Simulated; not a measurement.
# Thickness series of a MgB2/Be2C/MgB2 junction, part 5 of 7

How fast does the current through MgB2/Be2C/MgB2 fall with each added layer? Both electrodes are MgB2 AlB2(0001); the barrier is Be2C fluorite(111) (whole trilayers). In the first transport cell, after relaxation, the nearest pair of electrode and barrier is B–C at 2.04 Å, along the normal, at the lower face and B–C at 2.04 Å, along the normal, at the upper one. All share a net of side 3.07 Å, which strains the lower electrode by +0.0 % and the barrier by +0.3 %, against typed lattice constants near PBE's. The first steps treat the bulk electrodes alone.

PBE DFT, plane waves, PAW files (the session's first sound run).

So far, transmission at the Fermi level (a spin, zone mean): step 4 (transmission over a wide range of energy) 0.0330; step 5 (52 atoms, atomic planes in the barrier 6, gap between the …) 0.177.

**6. Conductance, 55 atoms**

Level of this step: PBE DFT, plane waves, PAW files; ballistic transmission by layer matching between semi-infinite leads.

System of this step: MgB2/Be2C/MgB2. The cell holds 55 atoms: 32 B, 14 Mg, 6 Be and 3 C. Its edges and angles: a = 3.070 Å, b = 3.070 Å, c = 72.744 Å, α = 90.0°, β = 90.0°, γ = 120.0°. Regions: left electrode, 23 atoms (16 B and 7 Mg); barrier, 9 atoms (6 Be and 3 C); right electrode, 23 atoms (16 B and 7 Mg). Vacuum lies along c.

Barrier layers are added or taken out in the middle, and the relaxed faces stay.

input.yaml reads:

```yaml
crystal:
  lattice:
    - [3.07, 0.0, 0.0]
    - [-1.535, 2.6586979896, 0.0]
    - [0.0, 0.0, 72.7436880969]
  atoms:
    - { symbol: B, position: [0.33333333, 0.66666667, 0.0962282802] }
    - { symbol: B, position: [0.66666667, 0.33333333, 0.0962282802] }
    - { symbol: Mg, position: [0.0, 0.0, 0.1204374163] }
    - { symbol: B, position: [0.33333333, 0.66666667, 0.1446465525] }
    - { symbol: B, position: [0.66666667, 0.33333333, 0.1446465525] }
    - { symbol: Mg, position: [0.0, 0.0, 0.1688556886] }
    - { symbol: B, position: [0.33333333, 0.66666667, 0.1930648248] }
    - { symbol: B, position: [0.66666667, 0.33333333, 0.1930648248] }
    - { symbol: Mg, position: [0.0, 0.0, 0.2172739609] }
    - { symbol: B, position: [0.33333333, 0.66666667, 0.2414830971] }
    - { symbol: B, position: [0.66666667, 0.33333333, 0.2414830971] }
    - { symbol: Mg, position: [0.0, 0.0, 0.2656922332] }
    - { symbol: B, position: [0.33333333, 0.66666667, 0.2899013694] }
    - { symbol: B, position: [0.66666667, 0.33333333, 0.2899013694] }
    - { symbol: Mg, position: [0.0, 0.0, 0.3141105055] }
    - { symbol: B, position: [0.33333333, 0.66666667, 0.3383196417] }
    - { symbol: B, position: [0.66666667, 0.33333333, 0.3383196417] }
    - { symbol: Mg, position: [0.0, 0.0, 0.3625287778] }
    - { symbol: B, position: [0.33333333, 0.66666667, 0.3867379139] }
    - { symbol: B, position: [0.66666667, 0.33333333, 0.3867379139] }
    - { symbol: Mg, position: [0.0, 0.0, 0.4109470501] }
    - { symbol: B, position: [0.33333333, 0.66666667, 0.437706876] }
    - { symbol: B, position: [0.66666667, 0.33333333, 0.4335338432] }
    - { symbol: Be, position: [0.0, 0.0, 0.4549035397] }
    - { symbol: C, position: [0.33333333, 0.66666667, 0.4658056735] }
    - { symbol: Be, position: [0.66666667, 0.33333333, 0.4735782936] }
    - { symbol: Be, position: [0.33333333, 0.66666667, 0.491547954] }
    - { symbol: C, position: [0.66666667, 0.33333333, 0.5000000018] }
    - { symbol: Be, position: [0.0, 0.0, 0.5084520447] }
    - { symbol: Be, position: [0.66666667, 0.33333333, 0.5264217022] }
    - { symbol: C, position: [0.0, 0.0, 0.534194327] }
    - { symbol: Be, position: [0.33333333, 0.66666667, 0.5450964591] }
    - { symbol: B, position: [0.66666667, 0.33333333, 0.566466156] }
    - { symbol: B, position: [0.0, 0.0, 0.5622931173] }
    - { symbol: Mg, position: [0.33333333, 0.66666667, 0.5890529499] }
    - { symbol: B, position: [0.66666667, 0.33333333, 0.6132620861] }
    - { symbol: B, position: [0.0, 0.0, 0.6132620861] }
    - { symbol: Mg, position: [0.33333333, 0.66666667, 0.6374712222] }
    - { symbol: B, position: [0.66666667, 0.33333333, 0.6616803583] }
    - { symbol: B, position: [0.0, 0.0, 0.6616803583] }
    - { symbol: Mg, position: [0.33333333, 0.66666667, 0.6858894945] }
    - { symbol: B, position: [0.66666667, 0.33333333, 0.7100986306] }
    - { symbol: B, position: [0.0, 0.0, 0.7100986306] }
    - { symbol: Mg, position: [0.33333333, 0.66666667, 0.7343077668] }
    - { symbol: B, position: [0.66666667, 0.33333333, 0.7585169029] }
    - { symbol: B, position: [0.0, 0.0, 0.7585169029] }
    - { symbol: Mg, position: [0.33333333, 0.66666667, 0.7827260391] }
    - { symbol: B, position: [0.66666667, 0.33333333, 0.8069351752] }
    - { symbol: B, position: [0.0, 0.0, 0.8069351752] }
    - { symbol: Mg, position: [0.33333333, 0.66666667, 0.8311443114] }
    - { symbol: B, position: [0.66666667, 0.33333333, 0.8553534475] }
    - { symbol: B, position: [0.0, 0.0, 0.8553534475] }
    - { symbol: Mg, position: [0.33333333, 0.66666667, 0.8795625837] }
    - { symbol: B, position: [0.66666667, 0.33333333, 0.9037717198] }
    - { symbol: B, position: [0.0, 0.0, 0.9037717198] }
kpoints:
  mp_grid: { grid: [12, 12, 1] }
scf:
  occupations: { method: fermi_dirac, width: 0.1 }
  max_iter: 150
hamiltonian:
  xc: pbe
output:
  transmission:
    kmesh: [30, 30]
    e_range: [-0.26, 0.27]
    de: 0.0375
    leads: [[9, 12], [43, 46]]
```

Launch:

```console
> dft run input.yaml --threads 4 --pin off --max-ram 18432MiB --backend cpu --events-out ev --progress --plain --runs-dir out
```

Numbers of over 12 decimals in the logs are rounded to 6 here.

What it wrote:

```text
[...]
Crystal: 55 atoms, lattice volume = 593.749 Å³
Basis set: ecut = 420 eV, 11547 PW (Γ)
Bands: 185, of which v1, the nominal top of the filled ones, is band 130 counted from 1 (129 counted from 0)
Symmetry: 12 space group operations
[...]
k-points: 19 of 144
[...]
SCF iter   1: F=—  HF=-33233.809207 eV  |F-HF|=—  |Δ(HF+E_count)|=         —  Δρ=9.02e-3  dr2=1.04e2  ethr=1.77e-3  ⟨swp⟩=8.4  Hψ=17677  notcnv=0  defer=563
[...]
SCF iter   8: F=-33233.441250 eV  HF=-33233.441250 eV  |F-HF|=3.51e-8  |Δ(HF+E_count)|=   3.98e-8  Δρ=1.47e-6  dr2=4.14e-8  ethr=3.85e-11  ⟨swp⟩=21.5  Hψ=22633  notcnv=0
SCF 1 converged in 8 iterations: F = -33233.441250 eV  dr2 = 4.14e-8
[...]
transmission: 514 of 5096 steps passed
transmission: 1020 of 5096 steps passed
[...]
transmission: 5096 of 5096 steps passed
SCF converged after 8 iterations
Free energy (F): -33233.441250 eV
[...]
Internal energy: -33232.991698 eV  (E = F + TS)
E sigma→0 (E₀):  -33233.216474 eV
Entropy (-TS):   -0.449552 eV (-8.174 meV/atom)
Fermi energy:    6.760183 eV
[...]
--- Band table (eV; the first three rows and the last of 19) ---
  k-point 0: bands = [... 126 lower, 7.5678, 7.5678, 8.0693, 8.0693, 8.0693, 8.0693, 8.7781, 8.8116, ... 51 higher]
  k-point 1: bands = [... 126 lower, 7.2424, 7.3565, 7.5349, 7.5350, 7.8071, 7.8072, 8.8862, 8.9148, ... 51 higher]
  k-point 2: bands = [... 126 lower, 6.5652, 6.6455, 6.8809, 7.0165, 7.2163, 7.2163, 9.2152, 9.2309, ... 51 higher]
  k-point 18: bands = [... 126 lower, 5.8842, 5.8842, 6.3220, 6.3632, 6.5961, 6.5961, 7.0335, 7.0772, ... 51 higher]
--- Transmission ---
  basis      : 73 plane waves across, 56 finite elements along
  points     : 91, standing for a mesh of 30 x 30
[...]
filled         : 7.1 meV under the level at which it is neutral
    channels       : 7.577778e-1 a spin
[...]
slowest decay  : 0.0529 /Å at (0.0667, 0.0000)
[...]
filled         : 8.2 meV under the level at which it is neutral
    channels       : 7.577778e-1 a spin
[...]
slowest decay  : 0.0532 /Å at (0.1000, 0.0000)
  junction   : crystal 0 to crystal 1, 19.02 to 53.11 Å
    transmission   : 3.111725e-2 a spin
[...]
resistance     : 3.1160e-2 Ω µm² beyond half of each lead's own
```

It took 1.7 min on 4 threads of Arm Neoverse V2, shared host; peak memory 3.3 GiB.

This step gave:

| Quantity | Value |
| --- | --- |
| free energy | -33233.4413 eV |
| Fermi energy | 6.760 eV |
| transmission at the Fermi level (a spin, zone mean) | 0.03112 |
| potential step in the lower lead | 19.9 meV |
| potential step in the upper lead | 15.9 meV |
| junction conductance | 3.07e13 S/m² |
| error estimates by source, in the log's order | 1.1, 3.6, 24.4, 144.1, 0.9 % |
| resistance-area product beyond the leads | 0.03116 Ω um² |

One spin. The transmission, zone mean by energy, zero at the Fermi level:

```tsv
energy (eV)	transmission, zone mean
-0.260	0.0326
-0.223	0.0305
-0.185	0.0300
-0.147	0.0387
-0.110	0.0329
-0.072	0.0297
-0.035	0.0299
0.003	0.0311
0.040	0.0350
0.077	0.0315
0.115	0.0310
0.152	0.0308
0.190	0.0289
0.228	0.0290
0.265	0.0296
```

One spin. Open channels, zone mean against energy, zero at the Fermi level:

```tsv
energy (eV)	lower lead	upper lead
-0.260	0.751	0.751
-0.223	0.758	0.758
-0.185	0.758	0.758
-0.147	0.764	0.764
-0.110	0.744	0.744
-0.072	0.718	0.731
-0.035	0.764	0.764
0.003	0.758	0.758
0.040	0.744	0.744
0.077	0.731	0.731
0.115	0.711	0.711
0.152	0.698	0.698
0.190	0.651	0.651
0.228	0.654	0.654
0.265	0.661	0.661
```

Transmission over k1 and k2. At 0.0025 eV from the Fermi level.

Ten even steps from '_' (0.000) to '@' (0.282), each cell a mean:
```
--==++++--::__________::--========--::::....______....::::--
--++==..____________________..::====::::................::::
::++..____________________________..==::....................
..::__________________________________::....................
________________________________________________..........__
__________________________________________________........__
..________________________________________________..........
::::__________________....%%....__________________::::::::::
--++__________________--..====__::::________________==--::::
--++..________________##++______::@@__________________====--
--====________________....________..__..______________..++==
----==--________________..##..______++==________________::++
--::--==--________________++--__::::::**__________________++
::::::::::::__________________..::@@....__________________--
............________________________________________________
__..........________________________________________________
____..........______________________________________________
....................__..__________________________________..
::....................::--________________________________==
--::..................::--==--..______________________..--++
--::::::....____......::::--======::::..__________..::==++==
------::::..______....::::------====--::..________::--------
```
Columns: k1 (b1) from -0.5 to 0.467; rows upwards: k2 (b2) from -0.5 to 0.467.

G = 3.1e13 S/m² (1/G = 0.0326 Ω µm²), 0.18 times the step before of this kind. The largest error estimate is 144 %, from the leads' potential steps. In the worse lead the potential repeats within 20 meV, which the program lets pass, though it still puts 144 % of error on the junction's conductance through them.

**7. Conductance, atomic planes in the barrier 12, gap between the electrodes 11.9 Å**

System of this step: MgB2/Be2C/MgB2. The cell holds 58 atoms: 32 B, 14 Mg, 8 Be and 4 C. Cell: a = 3.070 Å, b = 3.070 Å, c = 75.281 Å, α = 90.0°, β = 90.0°, γ = 120.0°. Regions: left electrode, 23 atoms (16 B and 7 Mg); barrier, 12 atoms (8 Be and 4 C); right electrode, 23 atoms (16 B and 7 Mg). Vacuum lies along c.

Barrier layers are added or taken out in the middle, and the relaxed faces stay.

input.yaml reads:

```yaml
crystal:
  lattice:
    - [3.07, 0.0, 0.0]
    - [-1.535, 2.6586979896, 0.0]
    - [0.0, 0.0, 75.2805331621]
  atoms:
    - { symbol: B, position: [0.33333333, 0.66666667, 0.0929855264] }
    - { symbol: B, position: [0.66666667, 0.33333333, 0.0929855264] }
    - { symbol: Mg, position: [0.0, 0.0, 0.1163788496] }
    - { symbol: B, position: [0.33333333, 0.66666667, 0.1397721729] }
    - { symbol: B, position: [0.66666667, 0.33333333, 0.1397721729] }
    - { symbol: Mg, position: [0.0, 0.0, 0.1631654962] }
    - { symbol: B, position: [0.33333333, 0.66666667, 0.1865588195] }
    - { symbol: B, position: [0.66666667, 0.33333333, 0.1865588195] }
    - { symbol: Mg, position: [0.0, 0.0, 0.2099521427] }
    - { symbol: B, position: [0.33333333, 0.66666667, 0.233345466] }
    - { symbol: B, position: [0.66666667, 0.33333333, 0.233345466] }
    - { symbol: Mg, position: [0.0, 0.0, 0.2567387893] }
    - { symbol: B, position: [0.33333333, 0.66666667, 0.2801321126] }
    - { symbol: B, position: [0.66666667, 0.33333333, 0.2801321126] }
    - { symbol: Mg, position: [0.0, 0.0, 0.3035254359] }
    - { symbol: B, position: [0.33333333, 0.66666667, 0.3269187591] }
    - { symbol: B, position: [0.66666667, 0.33333333, 0.3269187591] }
    - { symbol: Mg, position: [0.0, 0.0, 0.3503120824] }
    - { symbol: B, position: [0.33333333, 0.66666667, 0.3737054057] }
    - { symbol: B, position: [0.66666667, 0.33333333, 0.3737054057] }
    - { symbol: Mg, position: [0.0, 0.0, 0.397098729] }
    - { symbol: B, position: [0.33333333, 0.66666667, 0.4229567875] }
    - { symbol: B, position: [0.66666667, 0.33333333, 0.4189243798] }
    - { symbol: Be, position: [0.0, 0.0, 0.4395739484] }
    - { symbol: C, position: [0.33333333, 0.66666667, 0.4501086962] }
    - { symbol: Be, position: [0.66666667, 0.33333333, 0.4576193902] }
    - { symbol: Be, position: [0.33333333, 0.66666667, 0.474983499] }
    - { symbol: C, position: [0.66666667, 0.33333333, 0.4831507251] }
    - { symbol: Be, position: [0.0, 0.0, 0.4913179463] }
    - { symbol: Be, position: [0.66666667, 0.33333333, 0.5086820524] }
    - { symbol: C, position: [0.0, 0.0, 0.5168492785] }
    - { symbol: Be, position: [0.33333333, 0.66666667, 0.5250164997] }
    - { symbol: Be, position: [0.0, 0.0, 0.5423806058] }
    - { symbol: C, position: [0.33333333, 0.66666667, 0.5498913044] }
    - { symbol: Be, position: [0.66666667, 0.33333333, 0.5604260504] }
    - { symbol: B, position: [0.0, 0.0, 0.5810756194] }
    - { symbol: B, position: [0.33333333, 0.66666667, 0.577043206] }
    - { symbol: Mg, position: [0.66666667, 0.33333333, 0.602901271] }
    - { symbol: B, position: [0.0, 0.0, 0.6262945943] }
    - { symbol: B, position: [0.33333333, 0.66666667, 0.6262945943] }
    - { symbol: Mg, position: [0.66666667, 0.33333333, 0.6496879176] }
    - { symbol: B, position: [0.0, 0.0, 0.6730812409] }
    - { symbol: B, position: [0.33333333, 0.66666667, 0.6730812409] }
    - { symbol: Mg, position: [0.66666667, 0.33333333, 0.6964745641] }
    - { symbol: B, position: [0.0, 0.0, 0.7198678874] }
    - { symbol: B, position: [0.33333333, 0.66666667, 0.7198678874] }
    - { symbol: Mg, position: [0.66666667, 0.33333333, 0.7432612107] }
    - { symbol: B, position: [0.0, 0.0, 0.766654534] }
    - { symbol: B, position: [0.33333333, 0.66666667, 0.766654534] }
    - { symbol: Mg, position: [0.66666667, 0.33333333, 0.7900478573] }
    - { symbol: B, position: [0.0, 0.0, 0.8134411805] }
    - { symbol: B, position: [0.33333333, 0.66666667, 0.8134411805] }
    - { symbol: Mg, position: [0.66666667, 0.33333333, 0.8368345038] }
    - { symbol: B, position: [0.0, 0.0, 0.8602278271] }
    - { symbol: B, position: [0.33333333, 0.66666667, 0.8602278271] }
    - { symbol: Mg, position: [0.66666667, 0.33333333, 0.8836211504] }
    - { symbol: B, position: [0.0, 0.0, 0.9070144736] }
    - { symbol: B, position: [0.33333333, 0.66666667, 0.9070144736] }
kpoints:
  mp_grid: { grid: [12, 12, 1] }
scf:
  occupations: { method: fermi_dirac, width: 0.1 }
  max_iter: 150
hamiltonian:
  xc: pbe
output:
  transmission:
    kmesh: [30, 30]
    e_range: [-0.26, 0.27]
    de: 0.0375
    leads: [[9, 12], [46, 49]]
```

What it wrote:

```text
[...]
Crystal: 58 atoms, lattice volume = 614.455 Å³
Basis set: ecut = 420 eV, 11951 PW (Γ)
Bands: 192, of which v1, the nominal top of the filled ones, is band 134 counted from 1 (133 counted from 0)
Symmetry: 12 space group operations
[...]
k-points: 19 of 144
[...]
channels       : 7.577778e-1 a spin
[...]
slowest decay  : 0.0527 /Å at (0.1000, 0.0000)
[...]
filled         : 8.4 meV under the level at which it is neutral
    channels       : 7.577778e-1 a spin
[...]
slowest decay  : 0.0525 /Å at (0.1000, 0.0000)
  junction   : crystal 0 to crystal 1, 19.02 to 55.65 Å
    transmission   : 9.054525e-3 a spin
[...]
resistance     : 8.6413e-2 Ω µm² beyond half of each lead's own
[key lines of the parts left out:]
SCF converged after 9 iterations
Free energy (F): -33670.560133 eV
Fermi energy:    6.850781 eV
```

The job ended after 1.8 min (4 threads; peak memory 3.5 GiB; 6.6 min of CPU time).

G = 1.1e13 S/m² (1/G = 0.0878 Ω µm²), 0.37 times the step before of this kind. The largest error estimate is 53 %, from the leads' potential steps. In the worse lead the potential repeats within 20 meV, which the program lets pass, though it still puts 53 % of error on the junction's conductance through them.

(Continued in part 6 of 7.)

[Logs are printed without paths, hosts, clocks, repeated set-up lines and the standing remarks that a program may print on its own settings, such as how far it seeks lower states.]

[Hosts, paths, dates, database ids (printed as entryN), source tags and the programs' standing remarks are cut or masked in the printed files.]
